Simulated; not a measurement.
**Step by step: YbO, relaxation of cell and atoms**

Computed with DFT, PBE, PAW with the program's default frozen-core files, scalar-relativistic.

Command: `dft run input.yaml --threads 1 --pin off --max-ram 3072MiB --backend cpu --events-out ev --progress --plain --runs-dir out` The run took 2.5 min on 1 thread of Arm Neoverse V2, on a shared host.

```yaml
crystal:
  lattice:
    - [3.6029229559, 0.0, 0.0]
    - [-1.801461478, 3.1202228077, 0.0]
    - [0.0, 0.0, 5.8727644182]
  atoms:
    - { symbol: Yb, position: [0.3333333333, 0.6666666667, 0.0] }
    - { symbol: Yb, position: [0.6666666667, 0.3333333333, 0.5] }
    - { symbol: O, position: [0.3333333333, 0.6666666667, 0.376] }
    - { symbol: O, position: [0.6666666667, 0.3333333333, 0.876] }
kpoints:
  mp_grid: { grid: [11, 11, 6] }
scf:
  occupations: { method: fermi_dirac, width: 0.03 }
hamiltonian:
  xc: pbe
  pseudopotentials: { kind: paw }
output:
  forces: true
  stress: true
relax:
  f_tol: 0.005
  max_steps: 80
  cell: {}
```

Where the f shell is localised, expect the real compound to differ from this run without U.

Spin–orbit coupling is left out, though it moves levels of the heavy atoms by tenths of an eV or more.

The cell is built from the wurtzite type as a first guess.

The cutoff is 420 eV; energies and pressures of the walk include the program's estimate of the Pulay term.

Each frame lists the cell vectors (Å), then Cartesian positions (Å) and forces (eV/Å). Free energies count from the first step, -28731.0972 eV.

The walk took 8 evaluations in all; steps that aren't listed are left out.

Step 1: E = 0.0 meV, P = 7.90 GPa

```
cell 3.6029 0.0000 0.0000 -1.8015 3.1202 0.0000 0.0000 0.0000 5.8728
Yb    0.0000    2.0801    0.0000     0.000   0.000  -0.057
Yb    1.8015    1.0401    2.9364     0.000   0.000  -0.057
O     0.0000    2.0801    2.2082     0.000   0.000   0.057
O     1.8015    1.0401    5.1445     0.000   0.000   0.057
```

Step 2: E = -115.3 meV, P = -0.29 GPa

```
cell 3.7249 0.0000 0.0000 -1.8624 3.2258 0.0000 0.0000 0.0000 5.9224
Yb    0.0000    2.1506   -0.0165     0.000   0.000  -0.039
Yb    1.8624    1.0753    2.9447     0.000   0.000  -0.039
O     0.0000    2.1506    2.2433     0.000   0.000   0.039
O     1.8624    1.0753    5.2045     0.000   0.000   0.039
```

Step 3: E = -117.8 meV, P = -0.09 GPa

```
cell 3.7341 0.0000 0.0000 -1.8670 3.2338 0.0000 0.0000 0.0000 5.8763
Yb    0.0000    2.1559   -0.0246     0.000   0.000  -0.021
Yb    1.8670    1.0779    2.9136     0.000   0.000  -0.021
O     0.0000    2.1559    2.2341     0.000   0.000   0.021
O     1.8670    1.0779    5.1722     0.000   0.000   0.021
```

Step 4: E = -118.3 meV, P = -0.01 GPa

```
cell 3.7378 0.0000 0.0000 -1.8689 3.2370 0.0000 0.0000 0.0000 5.8566
Yb    0.0000    2.1580   -0.0295     0.000   0.000   0.003
Yb    1.8689    1.0790    2.8988     0.000   0.000   0.003
O     0.0000    2.1580    2.2316     0.000   0.000  -0.003
O     1.8689    1.0790    5.1599     0.000   0.000  -0.003
```

Step 5: E = -118.3 meV, P = 0.00 GPa

```
cell 3.7387 0.0000 0.0000 -1.8693 3.2378 0.0000 0.0000 0.0000 5.8530
Yb    0.0000    2.1585   -0.0298     0.000   0.000   0.000
Yb    1.8693    1.0793    2.8967     0.000   0.000   0.000
O     0.0000    2.1585    2.2305     0.000   0.000   0.000
O     1.8693    1.0793    5.1570     0.000   0.000   0.000
```

Step 6: E = -137.8 meV, P = 0.41 GPa (the cell of the step before, solved again on a basis chosen afresh, hence the jump)

```
cell 3.7387 0.0000 0.0000 -1.8693 3.2378 0.0000 0.0000 0.0000 5.8530
Yb    0.0000    2.1585   -0.0298     0.000   0.000  -0.001
Yb    1.8693    1.0793    2.8967     0.000   0.000  -0.001
O     0.0000    2.1585    2.2305     0.000   0.000   0.001
O     1.8693    1.0793    5.1570     0.000   0.000   0.001
```

Task: How does the relaxation end?

Result: It converges, with a = 3.751 Å, b = 3.751 Å, c = 5.840 Å, α = 90.00°, β = 90.00°, γ = 120.00° (conventional cell, space group P6_3mc). The last solve (on a basis chosen afresh for the final cell, so its energy is not quite comparable) gives E = -138.5 meV, P = 0.02 GPa:
```
cell 3.7505 0.0000 0.0000 -1.8753 3.2480 0.0000 0.0000 0.0000 5.8396
Yb    0.0000    2.1654   -0.0333     0.000   0.000   0.000
Yb    1.8753    1.0827    2.8865     0.000   0.000   0.000
O     0.0000    2.1654    2.2290     0.000   0.000   0.000
O     1.8753    1.0827    5.1488     0.000   0.000   0.000
```
